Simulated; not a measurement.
# Thickness series of a Mo/GaN/Mo junction, part 4 of 7

Aim: the conductance of Mo/GaN/Mo junctions as the barrier thickens. Both electrodes are Mo bcc(001); the barrier is GaN zinc blende(001) (N and N faces). In the first transport cell, after relaxation, the nearest pair of electrode and barrier is Mo–N at 2.35 Å, along the normal, at the lower face and Mo–N at 2.35 Å, along the normal, at the upper one. All share a net of side 3.217 Å, which strains the lower electrode by +2.1 % and the barrier by +0.0 %, against typed lattice constants near PBE's. The first steps treat the bulk electrodes alone.

PBE DFT, plane waves, PAW files (the session's first sound run).

So far, transmission at the Fermi level (a spin, zone mean): step 4 (transmission over a wide range of energy) 0.0486. Also channels of the lower lead: step 4 1.7.

**5. Conductance on a fine mesh, atomic planes in the barrier 5, gap between the electrodes 6.93 Å**

Level of this step: PBE DFT, plane waves, PAW files; ballistic transmission by layer matching between semi-infinite leads.

System of this step: Mo/GaN/Mo. The cell holds 27 atoms: 22 Mo, 3 N and 2 Ga. Its edges and angles: a = 3.217 Å, b = 3.217 Å, c = 51.786 Å, α = 90.0°, β = 90.0°, γ = 90.0°. Regions: left electrode, 11 atoms (11 Mo); barrier, 5 atoms (3 N and 2 Ga); right electrode, 11 atoms (11 Mo). Vacuum lies along c.

The conductance needs T(E) within ten thermal energies of the Fermi level, on steps under 1.5 kT, and a finer mesh (26×26), since the current can rest on few wavevectors.

File input.yaml:

```yaml
crystal:
  lattice:
    - [3.217, 0.0, 0.0]
    - [0.0, 3.217, 0.0]
    - [0.0, 0.0, 51.7859394592]
  atoms:
    - { symbol: Mo, position: [0.0, 0.0, 0.135171826] }
    - { symbol: Mo, position: [0.5, 0.5, 0.1653267649] }
    - { symbol: Mo, position: [0.0, 0.0, 0.1954817038] }
    - { symbol: Mo, position: [0.5, 0.5, 0.2256366426] }
    - { symbol: Mo, position: [0.0, 0.0, 0.2557915815] }
    - { symbol: Mo, position: [0.5, 0.5, 0.2859465204] }
    - { symbol: Mo, position: [0.0, 0.0, 0.3161014592] }
    - { symbol: Mo, position: [0.5, 0.5, 0.3462563981] }
    - { symbol: Mo, position: [0.0, 0.0, 0.376411337] }
    - { symbol: Mo, position: [0.5, 0.5, 0.4065662758] }
    - { symbol: Mo, position: [0.0, 0.0, 0.4330822082] }
    - { symbol: "N", position: [0.5, 0.5, 0.451994526] }
    - { symbol: Ga, position: [0.5, 0.0, 0.4771912518] }
    - { symbol: "N", position: [0.0, 0.0, 0.4998109687] }
    - { symbol: Ga, position: [0.0, 0.5, 0.5228087675] }
    - { symbol: "N", position: [0.5, 0.5, 0.5480054905] }
    - { symbol: Mo, position: [0.0, 0.0, 0.5669177996] }
    - { symbol: Mo, position: [0.5, 0.5, 0.5934337242] }
    - { symbol: Mo, position: [0.0, 0.0, 0.623588663] }
    - { symbol: Mo, position: [0.5, 0.5, 0.6537436019] }
    - { symbol: Mo, position: [0.0, 0.0, 0.6838985408] }
    - { symbol: Mo, position: [0.5, 0.5, 0.7140534796] }
    - { symbol: Mo, position: [0.0, 0.0, 0.7442084185] }
    - { symbol: Mo, position: [0.5, 0.5, 0.7743633574] }
    - { symbol: Mo, position: [0.0, 0.0, 0.8045182962] }
    - { symbol: Mo, position: [0.5, 0.5, 0.8346732351] }
    - { symbol: Mo, position: [0.0, 0.0, 0.864828174] }
kpoints:
  mp_grid: { grid: [8, 8, 1] }
scf:
  occupations: { method: fermi_dirac, width: 0.1 }
  max_iter: 150
hamiltonian:
  xc: pbe
output:
  transmission:
    kmesh: [26, 26]
    e_range: [-0.26, 0.27]
    de: 0.0375
    leads: [[4, 5], [21, 22]]
```

The run is started by

```
$ dft run input.yaml --threads 8 --pin off --max-ram 24576MiB --backend cpu --events-out ev --progress --plain --runs-dir out
```

Numbers of over 12 decimals in the logs are rounded to 6 here.

The log of the run:

```text
[...]
Crystal: 27 atoms, lattice volume = 535.937 Å³
Basis set: ecut = 420 eV, 10477 PW (Γ)
Bands: 210, of which v1, the nominal top of the filled ones, is band 175 counted from 1 (174 counted from 0)
Symmetry: 4 space group operations
[...]
k-points: 25 of 64
[...]
SCF iter   1: F=—  HF=-117743.706134 eV  |F-HF|=—  |Δ(HF+E_count)|=         —  Δρ=9.48e-3  dr2=1.96e1  ethr=1.77e-3  ⟨swp⟩=8.0  Hψ=21327  notcnv=0
[...]
SCF iter   9: F=-117743.590945 eV  HF=-117743.590945 eV  |F-HF|=2.08e-8  |Δ(HF+E_count)|=   2.55e-8  Δρ=2.33e-6  dr2=5.62e-8  ethr=2.87e-11  ⟨swp⟩=6.0  Hψ=16699  notcnv=0
SCF 1 converged in 9 iterations: F = -117743.590945 eV  dr2 = 5.62e-8
[...]
transmission: 961 of 9604 steps passed
transmission: 1925 of 9604 steps passed
[...]
transmission: 9604 of 9604 steps passed
SCF converged after 9 iterations
Free energy (F): -117743.590945 eV
[...]
Internal energy: -117742.933006 eV  (E = F + TS)
E sigma→0 (E₀):  -117743.261975 eV
Entropy (-TS):   -0.657940 eV (-24.368 meV/atom)
Fermi energy:    13.708203 eV
[...]
--- Band table (eV; the first three rows and the last of 25) ---
  k-point 0: bands = [... 171 lower, 13.2301, 13.2302, 13.2493, 13.2585, 13.2586, 13.2630, 13.2643, 13.2643, ... 31 higher]
  k-point 1: bands = [... 171 lower, 13.2407, 13.4267, 13.4378, 13.4437, 13.5332, 13.5594, 13.5870, 13.7538, ... 31 higher]
  k-point 2: bands = [... 171 lower, 13.1401, 13.4077, 13.4493, 13.4848, 13.5475, 13.8820, 13.8979, 14.0784, ... 31 higher]
  k-point 24: bands = [... 171 lower, 14.4826, 14.4999, 14.4999, 14.9355, 15.0534, 15.0547, 15.1672, 15.1713, ... 31 higher]
--- Transmission ---
  basis      : 89 plane waves across, 49 finite elements along
  points     : 196, standing for a mesh of 26 x 26
  filling    : by the input's occupations and mesh, since the crystals that have channels conduct as metals do. If one of these is a semiconductor, that mesh has misplaced its level
[...]
filled         : 34.9 meV under the level at which it is neutral
    channels       : 1.653846e0 a spin
    conductance    : 1.2298e15 S/m² at 300 K; may be off by some 0.0 % by where its bands' edges are placed, 4.8 % from the k-mesh, 1.7 % from the distance to neutral
    slowest decay  : 0.0094 /Å at (0.3846, 0.3846)
[...]
filled         : 45.0 meV under the level at which it is neutral
    channels       : 1.612426e0 a spin
[...]
slowest decay  : 0.0219 /Å at (0.1923, 0.4615)
  junction   : crystal 0 to crystal 1, 14.73 to 36.90 Å
    transmission   : 6.221777e-2 a spin
    conductance    : 4.4250e13 S/m² at 300 K (3.6582e13 on every other point, 4.4554e13 on every other energy)
    error estimate : 0.7 % from the energy spacing and 3.7 % from band edges of the leads and from resonances (wavevectors taken as independent; lower de), 33.9 % from the k-mesh, 95.9 % from the steps of its leads' Hamiltonians or their offsets (lay more layers), 1.0 % from the distance to neutral
    resistance     : 2.1783e-2 Ω µm² beyond half of each lead's own
```

Elapsed: 4.2 min, on 8 threads of Arm Neoverse V2, shared host; peak memory 5.1 GiB.

This step gave:

```
free energy                                         : -117743.5909 eV
Fermi energy                                        : 13.71 eV
transmission at the Fermi level (a spin, zone mean) : 0.06222
channels of the lower lead                          : 1.654
channels of the upper lead                          : 1.612
potential step in the lower lead                    : 48.5 meV
ballistic conductance of the lower lead             : 1.23e15 S/m²
potential step in the upper lead                    : 21.2 meV
ballistic conductance of the upper lead             : 1.22e15 S/m²
junction conductance                                : 4.42e13 S/m²
error estimates by source, in the log's order       : 0.7, 3.7, 33.9, 95.9, 1 %
resistance-area product beyond the leads            : 0.02178 Ω um²
```

One spin. Transmission, zone mean against energy, zero at the Fermi level:

```
energy (eV)  transmission, zone mean
     -0.260                   0.0718
     -0.223                   0.0661
     -0.185                   0.0747
     -0.147                   0.0568
     -0.110                   0.0560
     -0.072                   0.0629
     -0.035                   0.0593
      0.003                   0.0622
      0.040                   0.0503
      0.077                   0.0571
      0.115                   0.0657
      0.152                   0.0806
      0.190                   0.0847
      0.228                   0.0876
      0.265                   0.0819
```

One spin. Open channels, zone mean against energy, zero at the Fermi level:

```
energy (eV)  lower lead  upper lead
     -0.260        1.65        1.59
     -0.223        1.60        1.57
     -0.185        1.62        1.62
     -0.147        1.63        1.61
     -0.110        1.62        1.62
     -0.072        1.62        1.61
     -0.035        1.62        1.61
      0.003        1.65        1.61
      0.040        1.67        1.65
      0.077        1.72        1.69
      0.115        1.75        1.74
      0.152        1.86        1.84
      0.190        1.90        1.90
      0.228        1.96        1.93
      0.265        1.98        1.96
```

Transmission over k1 and k2. At 0.0025 eV from the Fermi level.

Values, 12 rows by 16 columns, each cell a mean:
```
0.040 0.058 0.007 0.000 0.000 0.016 0.044 0.033 0.025 0.039 0.041 0.003 0.000 0.000 0.024 0.064
0.001 0.006 0.000 0.000 0.000 0.000 0.091 0.025 0.011 0.050 0.061 0.000 0.000 0.000 0.002 0.005
0.000 0.000 0.000 0.000 0.011 0.292 0.078 0.009 0.012 0.008 0.254 0.124 0.000 0.000 0.000 0.000
0.014 0.009 0.000 0.093 0.300 0.176 0.029 0.004 0.001 0.010 0.047 0.265 0.278 0.000 0.002 0.011
0.053 0.043 0.088 0.062 0.058 0.031 0.192 0.453 0.418 0.405 0.083 0.021 0.100 0.054 0.066 0.043
0.036 0.025 0.015 0.012 0.006 0.001 0.459 0.121 0.042 0.244 0.310 0.001 0.011 0.008 0.022 0.028
0.046 0.035 0.044 0.012 0.005 0.009 0.374 0.357 0.174 0.442 0.196 0.005 0.008 0.019 0.048 0.035
0.043 0.032 0.055 0.150 0.223 0.067 0.067 0.192 0.280 0.126 0.059 0.089 0.318 0.041 0.035 0.035
0.001 0.000 0.000 0.000 0.143 0.320 0.049 0.004 0.005 0.006 0.152 0.301 0.058 0.000 0.000 0.000
0.000 0.000 0.000 0.000 0.000 0.104 0.085 0.011 0.010 0.021 0.157 0.017 0.000 0.000 0.000 0.000
0.014 0.034 0.005 0.000 0.000 0.006 0.064 0.034 0.018 0.050 0.044 0.001 0.000 0.000 0.016 0.031
0.033 0.040 0.002 0.000 0.000 0.018 0.052 0.042 0.033 0.047 0.046 0.004 0.000 0.000 0.013 0.052
```
Columns: k1 (b1) from -0.5 to 0.462; rows upwards: k2 (b2) from -0.5 to 0.462.

G = 4.4e13 S/m² (1/G = 0.0226 Ω µm²). The largest error estimate is 96 %, from the leads' potential steps. In the worse lead the potential repeats within 48 meV, which the program flags as too much for a lead, so G carries that doubt. By hand, Landauer's formula with T at one energy: G = (e²/h) ΣT / A = 3.874e-5 S × 0.124 / 10.35 Å² = 4.7e13 S/m², with T summed over both spins. The printed value averages T over the Fermi window and is 0.95 times this.

**6. Conductance on a fine mesh, atomic planes in the barrier 7, gap between the electrodes 9.2 Å**

System of this step: Mo/GaN/Mo. The cell holds 29 atoms: 22 Mo, 4 N and 3 Ga. Its edges and angles: a = 3.217 Å, b = 3.217 Å, c = 54.059 Å, α = 90.0°, β = 90.0°, γ = 90.0°. Regions: left electrode, 11 atoms (11 Mo); barrier, 7 atoms (4 N and 3 Ga); right electrode, 11 atoms (11 Mo). Vacuum lies along c.

Barrier layers are added or taken out in the middle, and the relaxed faces stay.

File input.yaml:

```yaml
crystal:
  lattice:
    - [3.217, 0.0, 0.0]
    - [0.0, 3.217, 0.0]
    - [0.0, 0.0, 54.0594507588]
  atoms:
    - { symbol: Mo, position: [0.0, 0.0, 0.1294870721] }
    - { symbol: Mo, position: [0.5, 0.5, 0.1583738221] }
    - { symbol: Mo, position: [0.0, 0.0, 0.1872605721] }
    - { symbol: Mo, position: [0.5, 0.5, 0.2161473221] }
    - { symbol: Mo, position: [0.0, 0.0, 0.2450340721] }
    - { symbol: Mo, position: [0.5, 0.5, 0.2739208221] }
    - { symbol: Mo, position: [0.0, 0.0, 0.3028075721] }
    - { symbol: Mo, position: [0.5, 0.5, 0.331694322] }
    - { symbol: Mo, position: [0.0, 0.0, 0.360581072] }
    - { symbol: Mo, position: [0.5, 0.5, 0.389467822] }
    - { symbol: Mo, position: [0.0, 0.0, 0.4148686067] }
    - { symbol: "N", position: [0.5, 0.5, 0.4329855525] }
    - { symbol: Ga, position: [0.5, 0.0, 0.4571226109] }
    - { symbol: "N", position: [0.0, 0.0, 0.4787910384] }
    - { symbol: Ga, position: [0.0, 0.5, 0.5000000122] }
    - { symbol: "N", position: [0.5, 0.5, 0.5212089834] }
    - { symbol: Ga, position: [0.5, 0.0, 0.5428774076] }
    - { symbol: "N", position: [0.0, 0.0, 0.5670144632] }
    - { symbol: Mo, position: [0.5, 0.5, 0.5851314008] }
    - { symbol: Mo, position: [0.0, 0.0, 0.610532178] }
    - { symbol: Mo, position: [0.5, 0.5, 0.639418928] }
    - { symbol: Mo, position: [0.0, 0.0, 0.668305678] }
    - { symbol: Mo, position: [0.5, 0.5, 0.6971924279] }
    - { symbol: Mo, position: [0.0, 0.0, 0.7260791779] }
    - { symbol: Mo, position: [0.5, 0.5, 0.7549659279] }
    - { symbol: Mo, position: [0.0, 0.0, 0.7838526779] }
    - { symbol: Mo, position: [0.5, 0.5, 0.8127394279] }
    - { symbol: Mo, position: [0.0, 0.0, 0.8416261779] }
    - { symbol: Mo, position: [0.5, 0.5, 0.8705129279] }
kpoints:
  mp_grid: { grid: [8, 8, 1] }
scf:
  occupations: { method: fermi_dirac, width: 0.1 }
  max_iter: 150
hamiltonian:
  xc: pbe
output:
  transmission:
    kmesh: [26, 26]
    e_range: [-0.26, 0.27]
    de: 0.0375
    leads: [[4, 5], [23, 24]]
```

The log of the run:

```text
[...]
Crystal: 29 atoms, lattice volume = 559.466 Å³
Basis set: ecut = 420 eV, 10957 PW (Γ)
Bands: 221, of which v1, the nominal top of the filled ones, is band 184 counted from 1 (183 counted from 0)
Symmetry: 8 space group operations
[...]
k-points: 15 of 64
[...]
SCF iter   1: F=—  HF=-121911.559419 eV  |F-HF|=—  |Δ(HF+E_count)|=         —  Δρ=9.85e-3  dr2=2.88e1  ethr=1.77e-3  ⟨swp⟩=7.8  Hψ=13562  notcnv=0
[...]
SCF iter   9: F=-121911.436707 eV  HF=-121911.436707 eV  |F-HF|=1.93e-8  |Δ(HF+E_count)|=   7.54e-8  Δρ=2.24e-6  dr2=6.10e-8  ethr=2.72e-11  ⟨swp⟩=5.1  Hψ=10396  notcnv=0
SCF 1 converged in 9 iterations: F = -121911.436707 eV  dr2 = 6.10e-8
[...]
transmission: 1007 of 9996 steps passed
transmission: 2003 of 9996 steps passed
[...]
transmission: 9996 of 9996 steps passed
SCF converged after 9 iterations
Free energy (F): -121911.436707 eV
[...]
Internal energy: -121910.766167 eV  (E = F + TS)
E sigma→0 (E₀):  -121911.101437 eV
Entropy (-TS):   -0.670540 eV (-23.122 meV/atom)
Fermi energy:    13.611672 eV
[...]
--- Band table (eV; the first three rows and the last of 15) ---
  k-point 0: bands = [... 180 lower, 13.1348, 13.1348, 13.1487, 13.1631, 13.1631, 13.1688, 13.1688, 13.1771, ... 33 higher]
  k-point 1: bands = [... 180 lower, 13.1453, 13.3314, 13.3424, 13.3447, 13.4369, 13.4661, 13.4931, 13.6812, ... 33 higher]
  k-point 2: bands = [... 180 lower, 13.0440, 13.3274, 13.3538, 13.3890, 13.4433, 13.7869, 13.8020, 13.9830, ... 33 higher]
  k-point 14: bands = [... 180 lower, 14.3883, 14.4042, 14.4047, 14.9542, 14.9542, 14.9760, 14.9760, 15.0826, ... 33 higher]
--- Transmission ---
  basis      : 89 plane waves across, 51 finite elements along
  points     : 196, standing for a mesh of 26 x 26
[...]
filled         : 35.1 meV under the level at which it is neutral
    channels       : 1.642012e0 a spin
[...]
slowest decay  : 0.0084 /Å at (0.3846, 0.3846)
[...]
filled         : 45.4 meV under the level at which it is neutral
    channels       : 1.612426e0 a spin
[...]
slowest decay  : 0.0211 /Å at (0.1923, 0.4615)
  junction   : crystal 0 to crystal 1, 14.73 to 39.17 Å
    transmission   : 3.837630e-2 a spin
[...]
resistance     : 3.8401e-2 Ω µm² beyond half of each lead's own
```

Elapsed: 4.5 min, on 8 threads; peak memory 5 GiB.

This step gave:

```
free energy                                         : -121911.4367 eV
Fermi energy                                        : 13.61 eV
transmission at the Fermi level (a spin, zone mean) : 0.03838
channels of the lower lead                          : 1.642
potential step in the lower lead                    : 48.4 meV
potential step in the upper lead                    : 21.6 meV
junction conductance                                : 2.55e13 S/m²
error estimates by source, in the log's order       : 0.3, 4.6, 35, 49.5, 16.5 %
resistance-area product beyond the leads            : 0.03840 Ω um²
```

One spin. Transmission, zone mean against energy, zero at the Fermi level:

```
energy (eV)  transmission, zone mean
     -0.260                   0.0281
     -0.223                   0.0147
     -0.185                   0.0218
     -0.147                   0.0135
     -0.110                   0.0151
     -0.072                   0.0198
     -0.035                   0.0306
      0.003                   0.0384
      0.040                   0.0360
      0.077                   0.0383
      0.115                   0.0668
      0.152                   0.0748
      0.190                   0.0552
      0.228                   0.0512
      0.265                   0.0460
```

One spin. Table of open channels, zone mean by energy, zero at the Fermi level:

```
energy (eV)  lower lead  upper lead
     -0.260        1.65        1.59
     -0.223        1.60        1.57
     -0.185        1.62        1.62
     -0.147        1.63        1.61
     -0.110        1.62        1.62
     -0.072        1.62        1.61
     -0.035        1.62        1.61
      0.003        1.64        1.61
      0.040        1.67        1.65
      0.077        1.72        1.69
      0.115        1.74        1.75
      0.152        1.86        1.84
      0.190        1.90        1.90
      0.228        1.97        1.92
      0.265        1.98        1.96
```

G = 2.6e13 S/m² (1/G = 0.0392 Ω µm²), 0.58 times the step before of this kind, a change inside the error estimates. The largest error estimate is 50 %, from the leads' potential steps. In the worse lead the potential repeats within 48 meV, which the program flags as too much for a lead, so G carries that doubt.

**7. Conductance, 31 atoms**

System of this step: Mo/GaN/Mo. The cell holds 31 atoms: 22 Mo, 5 N and 4 Ga. Its edges and angles: a = 3.217 Å, b = 3.217 Å, c = 56.333 Å, α = 90.0°, β = 90.0°, γ = 90.0°. Regions: left electrode, 11 atoms (11 Mo); barrier, 9 atoms (5 N and 4 Ga); right electrode, 11 atoms (11 Mo). Vacuum lies along c.

Barrier layers are added or taken out in the middle, and the relaxed faces stay.

File input.yaml:

```yaml
crystal:
  lattice:
    - [3.217, 0.0, 0.0]
    - [0.0, 3.217, 0.0]
    - [0.0, 0.0, 56.3329620583]
  atoms:
    - { symbol: Mo, position: [0.0, 0.0, 0.124261174] }
    - { symbol: Mo, position: [0.5, 0.5, 0.1519820994] }
    - { symbol: Mo, position: [0.0, 0.0, 0.1797030248] }
    - { symbol: Mo, position: [0.5, 0.5, 0.2074239502] }
    - { symbol: Mo, position: [0.0, 0.0, 0.2351448756] }
    - { symbol: Mo, position: [0.5, 0.5, 0.262865801] }
    - { symbol: Mo, position: [0.0, 0.0, 0.2905867264] }
    - { symbol: Mo, position: [0.5, 0.5, 0.3183076518] }
    - { symbol: Mo, position: [0.0, 0.0, 0.3460285772] }
    - { symbol: Mo, position: [0.5, 0.5, 0.3737495026] }
    - { symbol: Mo, position: [0.0, 0.0, 0.3981251508] }
    - { symbol: "N", position: [0.5, 0.5, 0.4155109247] }
    - { symbol: Ga, position: [0.5, 0.0, 0.4386738487] }
    - { symbol: "N", position: [0.0, 0.0, 0.459467772] }
    - { symbol: Ga, position: [0.0, 0.5, 0.4798207843] }
    - { symbol: "N", position: [0.5, 0.5, 0.5000000125] }
    - { symbol: Ga, position: [0.5, 0.0, 0.5201792391] }
    - { symbol: "N", position: [0.0, 0.0, 0.5405322489] }
    - { symbol: Ga, position: [0.0, 0.5, 0.561326169] }
    - { symbol: "N", position: [0.5, 0.5, 0.5844890904] }
    - { symbol: Mo, position: [0.0, 0.0, 0.6018748564] }
    - { symbol: Mo, position: [0.5, 0.5, 0.6262504974] }
    - { symbol: Mo, position: [0.0, 0.0, 0.6539714228] }
    - { symbol: Mo, position: [0.5, 0.5, 0.6816923482] }
    - { symbol: Mo, position: [0.0, 0.0, 0.7094132736] }
    - { symbol: Mo, position: [0.5, 0.5, 0.737134199] }
    - { symbol: Mo, position: [0.0, 0.0, 0.7648551244] }
    - { symbol: Mo, position: [0.5, 0.5, 0.7925760498] }
    - { symbol: Mo, position: [0.0, 0.0, 0.8202969752] }
    - { symbol: Mo, position: [0.5, 0.5, 0.8480179006] }
    - { symbol: Mo, position: [0.0, 0.0, 0.875738826] }
kpoints:
  mp_grid: { grid: [8, 8, 1] }
scf:
  occupations: { method: fermi_dirac, width: 0.1 }
  max_iter: 150
hamiltonian:
  xc: pbe
output:
  transmission:
    kmesh: [26, 26]
    e_range: [-0.26, 0.27]
    de: 0.0375
    leads: [[4, 5], [25, 26]]
```

The log of the run:

```text
[...]
Crystal: 31 atoms, lattice volume = 582.995 Å³
Basis set: ecut = 420 eV, 11397 PW (Γ)
Bands: 231, of which v1, the nominal top of the filled ones, is band 193 counted from 1 (192 counted from 0)
Symmetry: 8 space group operations
[...]
k-points: 15 of 64
[...]
channels       : 1.642012e0 a spin
[...]
slowest decay  : 0.0087 /Å at (0.3846, 0.3846)
[...]
filled         : 45.3 meV under the level at which it is neutral
    channels       : 1.612426e0 a spin
[...]
slowest decay  : 0.0214 /Å at (0.1923, 0.4615)
  junction   : crystal 0 to crystal 1, 14.73 to 41.44 Å
    transmission   : 3.615210e-2 a spin
[...]
resistance     : 4.4624e-2 Ω µm² beyond half of each lead's own
[key lines of the parts left out:]
SCF converged after 9 iterations
Free energy (F): -126079.340555 eV
Fermi energy:    13.522854 eV
```

Wall time 4.9 min (8 threads); peak memory 5.3 GiB; 28 min of CPU time.

One spin. Table of transmission, zone mean by energy, zero at the Fermi level:

```
energy (eV)  transmission, zone mean
     -0.260                   0.0105
     -0.223                  0.00585
     -0.185                  0.00475
     -0.147                  0.00442
     -0.110                  0.00678
     -0.072                   0.0114
     -0.035                   0.0197
      0.003                   0.0362
      0.040                   0.0436
      0.077                   0.0360
      0.115                   0.0520
      0.152                   0.0609
      0.190                   0.0492
      0.228                   0.0436
      0.265                   0.0297
```

G = 2.2e13 S/m² (1/G = 0.0454 Ω µm²), 0.86 times the step before of this kind, a change inside the error estimates. The largest error estimate is 64 %, from the leads' potential steps. In the worse lead the potential repeats within 48 meV, which the program flags as too much for a lead, so G carries that doubt.

(Part 4 of 7 ends here.)

[Logs are printed without paths, hosts, clocks, repeated set-up lines and the standing remarks that a program may print on its own settings, such as how far it seeks lower states.]

[Hosts, paths, dates, database ids (printed as entryN), source tags and the programs' standing remarks are cut or masked in the printed files.]
